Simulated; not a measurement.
Li started on a Zr site in cubic perovskite BaZrO3, 40 atoms, charge −2

All numbers come from an electronic-structure code (PAW, plane waves, no spin–orbit coupling) at the single k point (¼, ¼, ¼) without its symmetry partners. The atoms were relaxed with PBEsol in a fixed cell; other functionals are single points on those atoms unless said otherwise. The valence top and gap of the host come from its small cell on a dense mesh, with the band extrema sought between the mesh points, lined up by the mean potential, PBEsol gap 3.17 eV, HSE06 gap 4.74 eV. The charge correction uses an assumed dielectric constant of 40.

Cell: a = 8.362 Å, b = 8.362 Å, c = 8.362 Å, α = 90.00°, β = 90.00°, γ = 90.00°.

Nearest atoms after relaxation, from the placed atom (for vacancies from the middle of the vacant sites): O at 2.14 Å, O at 2.15 Å, O at 2.15 Å, O at 2.15 Å, O at 2.15 Å, O at 2.15 Å, Ba at 3.46 Å, Ba at 3.46 Å.

Chemical potentials μ are those of reference phases of the elements at zero temperature by the same functional (the usual solids, diamond for C, grey Sn, and the molecules H2, N2, O2, F2, Cl2, Br2 and S8).

| functional | E(defect) − E(host) − Σ nμ + q·E_VBM (eV) | monopole (eV) | alignment (eV) | formation energy at E_F = VBM (eV) | moment (μB) | wall time, shared host |
| --- | --- | --- | --- | --- | --- | --- |
| PBEsol | 10.10 | 0.24 | 0.42 | 10.76 | 1.0 | 24 s on NVIDIA H100 (relaxation) |
| HSE06 | 13.06 | 0.24 | 0.45 | 13.75 | 1.0 | 44 s on NVIDIA H100 |

**Question.** How does the monopole term follow by hand for this cubic cell?

**Answer.** q²·α·e²/(4πε₀)/(2εL) with the Madelung constant α = 2.837 and e²/4πε₀ = 14.40 eV·Å: 4 × 2.837 × 14.40 / (2 × 40 × 8.362) = 0.24 eV.

HSE06 one-electron levels near the gap (the ten most localised at most), from the host's valence top, not corrected for the charge's images:

| level (eV) | spin | filling | atoms sharing it | element of the atom with most weight |
| --- | --- | --- | --- | --- |
| 0.03 | down | 1.00 | 8.2 | O |
| 0.72 | down | 0.00 | 7.8 | O |

The charge may sit partly in a band of the host, at the cell's one k point and not at the band edge; then the formation energy is too high and the charge correction doesn't apply as it stands.

PBEsol tends to spread a hole over several anions where a hybrid would trap it on one, and single points on PBEsol atoms lack that distortion.

All elements are taken at their own reference at once; growth conditions shift these energies, within the limits that competing phases set.

The ideal cubic host may itself distort, and that gain is in these energies.

One k point and a cell of this size can leave errors of several tenths of an eV in such numbers.
